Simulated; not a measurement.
Trial structure of Cd3HgSe4, not yet relaxed:

```
CELL_PARAMETERS angstrom
4.21667 0.00000 0.00000
0.00000 4.21667 0.00000
0.00000 0.00000 11.92655
ATOMIC_POSITIONS crystal
Cd 0.00000 0.00000 0.75000
Cd 0.50000 0.50000 0.00000
Cd 0.00000 0.00000 0.25000
Hg 0.50000 0.50000 0.50000
Se 0.50000 0.00000 0.87500
Se 0.00000 0.50000 0.12500
Se 0.50000 0.00000 0.37500
Se 0.00000 0.50000 0.62500
```

Computed with DFT PBE, scalar-relativistic, plane waves, PAW. Plane waves to 420 eV, a k mesh through Γ of 4×4×2 on the computed 8-atom cell and Gaussian smearing (0.10 eV); no spin polarisation.

Energies over the elements count from the elements' standard structures at the same level, with no fitted energy shifts. The references include crystalline Hg.

Task: Estimate its pressure, forces and energy as it stands.

Result: The pressure is 7.4 GPa (the mean over three directions, positive in compression), the largest force is 0.24 eV/Å, and the energy is −0.45 eV/atom against the elements. The shortest distance is 2.58 Å.

Task: Is it a good guess?

Result: A fair one: relaxing gains about 0.08 eV/atom in 8 ionic steps and ends at −0.527 eV/atom on the finer mesh. The symmetry stays P-4m2 (No. 115). The volume per atom grows by 13.0 %, from 26.5 to 30.0 Å³. The shortest distance goes from 2.58 Å (Cd–Se and Hg–Se) to 2.68 Å (Cd–Se). Conventional cell: a = 4.398 Å, c = 12.393 Å. Cd on a site of symmetry 2mm is surrounded by 4 Se at 2.68 Å; Hg is surrounded by 4 Se at 2.71 Å; Se on its first site has 4 Cd at 2.68 Å; 2 more sites not described.

The last run used an 8×8×4 mesh (in the run's order of axes) for its 8-atom cell and Gaussian smearing of 0.01 eV. Spin–orbit coupling, which can matter for Hg, is left out. The reference form of Se is held partly by dispersion forces, which this level lacks. The relaxation can't lower the symmetry of the start, and the grade says only how near the guess is to its own end. Symmetry constrained the relaxation, so the result can be a saddle point.

Wall-clock times with 8 atoms in the input, where recorded: PBE single point, 11 s; PBE cell relaxation (2 runs), 64 s to 5 min each. They ran on one thread of Arm Neoverse V2. Launch command: `dft run input.yaml --threads 1 --pin off --max-ram 2560MiB --backend cpu --events-out ev --progress --plain --runs-dir out`. This isn't a like-for-like benchmark. The hosts were shared with other jobs. The program was a development build.
